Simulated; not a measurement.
Method: r2SCAN, no spin polarisation; PAW, plane waves to 500 eV, 7×7×7 Γ-centred mesh, fermi-dirac occupations (width 0.1 eV), atoms fixed.

Computed maps in the lattice plane spanned by a (left to right, 6.06 Å, 18 points from zero) and b (bottom to top, 6.06 Å, 18 points from zero), 60° apart, at height 0.280 along c. The fields are smooth PAW ones with compensation charges, not the true ones near nuclei.

Valence density. Digits on a logarithmic scale: 0 up to 0.03 e/Å³, each further digit a factor of 1.6, 9 from 1.3 e/Å³ up:
```
665444333333334445
666432234565432234
688642235788753224
799974236888886324
699996335888888533
589998534788788743
369999633588888853
235787532368888863
112455421135788753
210112110123456543
332100001233333333
565410001456532223
689752002579864224
799985101589997434
699997411479999644
689999520259999865
668998631136899866
766676532123567666
```

ELF. Ten even steps from '0' (0.00) to '9' (0.90):
```
221112001441002111
111100005898500001
466410028999982001
788872028999998202
796697008995599800
498589405995159950
069889601899559981
016888610499999994
000455400048999984
000001000001588851
010000000010002200
466400000466400000
799851001589972002
798885000588897101
486588400488568411
168689600069868611
216899610016998612
421477400000477412
```

**Question.** The cell is Cs₂OsF₆. Which atoms lie within 0.2 Å of this plane, and where (fractions of a and b)?

**Answer.** F at (0.16, 0.16), F at (0.69, 0.16), F at (0.16, 0.69). The whole cell:
```
Os Cs F
1.0
     3.02890    5.24622    0.00000
    -3.02890    5.24622    0.00000
     0.00000    0.00000    4.86294
Os Cs F
1 2 6
Cartesian
  0.0000 0.0000 2.4315
  0.0003 6.9948 0.9890
  -0.0003 3.4977 3.8739
  0.0001 1.6421 1.3607
  1.6068 4.4253 1.3607
  -1.6069 4.4251 1.3607
  -1.6069 6.0674 3.5023
  0.0001 8.8504 3.5023
  1.6068 6.0671 3.5023
```

Origin: a known structure type with other elements, at an estimated volume, so it need not be a known compound. Caveats: many states at the Fermi level without spin polarisation, so a magnetic state may lie lower.

The run behind this (9 atoms in its input) took 78 s on one thread of AMD EPYC 9R45 (Zen 5). The command was `dft run input.yaml --threads 1 --pin off --max-ram 2560MiB --backend cpu --events-out ev --progress --plain --runs-dir out`. The host was shared, and the program was a development build.
